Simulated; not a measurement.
All numbers below come from DFT PBE, scalar-relativistic, plane waves, PAW. All cells share a 420 eV cutoff and Γ-centred k meshes spaced at most about 0.3 Å⁻¹ (about 0.25 or finer for metals, 2π included). No spin polarisation.

All energies are static (0 K, no zero-point motion).

**Question.** Order these relaxed structures of Al4Pt by energy, lowest first, with the energy over the lowest of them.
A.

```
CELL_PARAMETERS angstrom
4.29544 0.00000 0.00000
-2.14772 3.71996 0.00000
0.00000 0.00000 5.45515
ATOMIC_POSITIONS crystal
Al 0.33333 0.66667 0.23609
Al 0.33333 0.66667 0.76391
Al 0.66667 0.33333 0.00000
Al 0.00000 0.00000 0.50000
Pt 0.66667 0.33333 0.50000
```

B.

```
CELL_PARAMETERS angstrom
0.00000 4.62711 4.62711
4.62711 0.00000 4.62711
4.62711 4.62711 0.00000
ATOMIC_POSITIONS crystal
Al 0.14686 0.14686 0.14686
Al 0.55943 0.14686 0.14686
Al 0.14686 0.14686 0.55943
Al 0.14686 0.55943 0.14686
Pt 0.00000 0.00000 0.00000
```

**Answer.** A (0 meV/atom), B (700 meV/atom). Forms: A P-6m2; B F-43m. Counting all near atoms (those within 1.25 times the shortest distance at each site; a plus sign parts nearer from farther groups; a slash parts the counts of unlike sites): A has Al 8/3+6/11, Pt 11; B has Al 1+3, Pt 4. Both come from invented guesses.

Spin–orbit coupling, which can matter for Pt, is left out. Cells relaxed within their symmetry can be saddle points. Some candidate types were left out of the draw beforehand, so a known form may be missing.
